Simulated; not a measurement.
# Levels of theory for Li2IF (ordering on rocksalt)

All numbers come from a PAW code. The cell comes from a prototype generator: it can be a known phase or a hypothetical one. No magnetic order is allowed.

Structure: Li2IF as one 4-atom ordering (R-3m) on the rocksalt lattice, at its r2SCAN minimum. It is trigonal, R-3m (No. 166); conventional cell a = 3.772 Å, c = 17.176 Å, 17.64 Å³ an atom. F has 6 Li at 2.42 Å; I has 6 Li at 2.83 Å; Li has 3 F at 2.42 Å and 3 I at 2.83 Å.

```cif
data_structure
_symmetry_space_group_name_H-M 'P 1'
_symmetry_Int_Tables_number 1
_cell_length_a 6.1254
_cell_length_b 6.1254
_cell_length_c 6.1254
_cell_angle_alpha 35.865
_cell_angle_beta 35.865
_cell_angle_gamma 35.865
_cell_volume 70.54
loop_
_atom_site_label
_atom_site_type_symbol
_atom_site_fract_x
_atom_site_fract_y
_atom_site_fract_z
_atom_site_occupancy
F1 F 0.00000 0.00000 0.00000 1
I1 I 0.50000 0.50000 0.50000 1
Li1 Li 0.27200 0.27200 0.27200 1
Li2 Li 0.72800 0.72800 0.72800 1
```

Relaxed lattice by functional, symmetry kept:
```csv
functional,k mesh,a (Å),c (Å),volume (Å³/atom)
PBE,8×8×8,3.771,17.471,17.93
r2SCAN,8×8×8,3.772,17.176,17.64
```

Gaps on the r2SCAN cell, each the least over its mesh and the special points:

| level | k mesh | gap (eV) | kind | edges | least direct gap (eV) | rough cost |
| --- | --- | --- | --- | --- | --- | --- |
| PBE | 8×8×8 | 2.03 | direct | Γ | 2.03 | 11 core-seconds |
| PBE+SOC | 8×8×8 | 1.64 | direct | Γ | 1.64 | 60 core-seconds |
| r2SCAN | 8×8×8 | 2.59 | direct | Γ | 2.59 | 18 core-seconds |
| HSE06 | 6×6×6 | 3.02 | direct | Γ | 3.02 | 10 core-minutes |
| PBE0 | 6×6×6 | 3.71 | direct | Γ | 3.71 | 8 core-minutes |
| G0W0@PBE (210 empty bands, 120 eV, 4×4×4) | 4×4×4 | 3.87 | – | Γ (mesh) | – | 3 core-minutes |

PBE: smearing of 0.02 eV; the others have fixed occupations.
Wave cutoffs: 420 eV, 500 eV (r2SCAN).
The G0W0 gap is PBE's gap over the path plus the quasiparticle shift read on the mesh. G0W0 here is at a finite number of bands, screening cutoff and k mesh, not at the basis limit.
Costs come from shared machines and give only the order; PBE's includes the band path.

The HSE06 gap is direct at Γ: 3.02 eV. Spin-orbit coupling changes the PBE gap by -0.39 eV, to 1.64 eV.

Taking G0W0@PBE (210 empty bands, 120 eV, 4×4×4), 3.87 eV, as the yardstick (a computed one, not at the basis limit), PBE0 comes nearest, -0.16 eV off, at about 26 times r2SCAN's cost; G0W0 itself took about 11 times r2SCAN's cost. The others: HSE06 -0.85, r2SCAN -1.28, PBE -1.84 eV. The yardstick's own error is a tenth of an eV or more. r2SCAN covers 57 % of the step from PBE to HSE06, while HSE06 needs about 30 times r2SCAN's cost (on a coarser mesh). Spin-orbit coupling moves the least or the direct gap by up to 0.39 eV, so it has to be included where a tenth of an eV counts. All these functionals give a gap of the same kind, direct.

r2SCAN (ground state on 6×6×6): ε∞: 3.41 along x and y, 2.94 along z. Born charges, averaged over directions: F -1.37, I -1.03, Li +1.20 e.

Only the levels marked +SOC include spin-orbit coupling.
